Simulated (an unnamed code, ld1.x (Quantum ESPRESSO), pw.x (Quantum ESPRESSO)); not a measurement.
Rb: does the TM potential hold in the solid?

ld1.x (Quantum ESPRESSO) 7.5 input, shortened:

```
&input
   title='Rb', zed=37., rel=1, dft='PW', iswitch=3,
   config='[Kr] 4d-2 5s1 5p0'
 /
 &inputp
   pseudotype=2, tm=.true., lloc=1,
   nlcc=.false.
 /
3
5S  1  0   1.00   0.00  3.30  3.30  0.0
4D  3  2  -2.00   0.10  3.40  3.40  0.0
5P  2  1   0.00   0.00  4.20  4.20  0.0
 &test
   configts(1)='5s1 5p0'
 /
```

Atomic tests: cutoffs needed: 6 Ry and 6 Ry (the cutoffs (Ry, on a coarse ladder) from which the occupation-weighted sum of valence levels, in a spherical-Bessel basis at the reference potential, stays within 10 and 1 mRy of its value at 400 Ry); ghost test: ghost state, extra bound levels that the all-electron valence spectrum of the same l lacks: s at -1.73 eV; a true bound ghost makes a file unfit for plane-wave use (spherical-Bessel basis up to 400 Ry, 20 bohr box); configuration tests: 2 of 4 tests not solved or not reliable.

Crystal test: diamond Rb in pw.x 7.5, no spin, 8³ k-points, Fermi–Dirac smearing 0.01 Ry, cutoffs 35/140 Ry. The reference is all-electron LAPW (unnamed code) with the same functional, mesh and smearing; V0 and B0 come from Birch–Murnaghan fits to the pressures at five volumes. Errors are pseudo minus all-electron; Δ is the rms difference of the E(V) curves that follow from these fits, minima aligned, over ±6 % about the mean V0. Mesh and smearing are coarse, so the numbers serve the comparison and aren't converged zero-temperature values; the lattice is a test structure that the element need not adopt.

```json
{"V (Å³/atom)": "113.351", "P all-electron (GPa)": "0.07", "P pseudo (GPa)": "-0.02"}
{"V (Å³/atom)": "116.334", "P all-electron (GPa)": "0.03", "P pseudo (GPa)": "-0.06"}
{"V (Å³/atom)": "119.317", "P all-electron (GPa)": "-0.00", "P pseudo (GPa)": "-0.08"}
{"V (Å³/atom)": "122.300", "P all-electron (GPa)": "-0.03", "P pseudo (GPa)": "-0.11"}
{"V (Å³/atom)": "125.283", "P all-electron (GPa)": "-0.06", "P pseudo (GPa)": "-0.13"}
```

All-electron: a0 = 9.839 Å (V0 = 119.05 Å³/atom), B0 = 1.2 GPa.

Pseudopotential: mean pressure error (GPa): -0.08. The pressure does not cross zero within the volumes sampled, so no fit is given. The largest radius (4.20 bohr) exceeds half the bond length (4.03 bohr), so the spheres overlap, which is one possible source of error among others. This is a poor potential for the solid. Note: ghost state, extra bound levels that the all-electron valence spectrum of the same l lacks: s at -1.73 eV. A true bound ghost makes a file unfit for plane-wave use. Atomic configuration tests: 2 of 4 tests not solved or not reliable. The logarithmic derivative shows an extra or strongly shifted pseudo pole above the reference energy (s near -0.13 Ry).

At the middle volume, how do free energy and pressure move when the wave cutoff is lowered (ecutrho kept at four times it)?

```
cutoff (Ry)  shift of F (meV/atom)  shift of P (GPa)
         16                   +1.2             -0.00
         21                   +0.7             -0.00
         28                   +0.1             +0.00
```

The run at the middle volume (29 k-points, 7 iterations) took about 27 s on one core of a shared host (Neoverse-V2, 96 threads, 742 GiB, load 88).
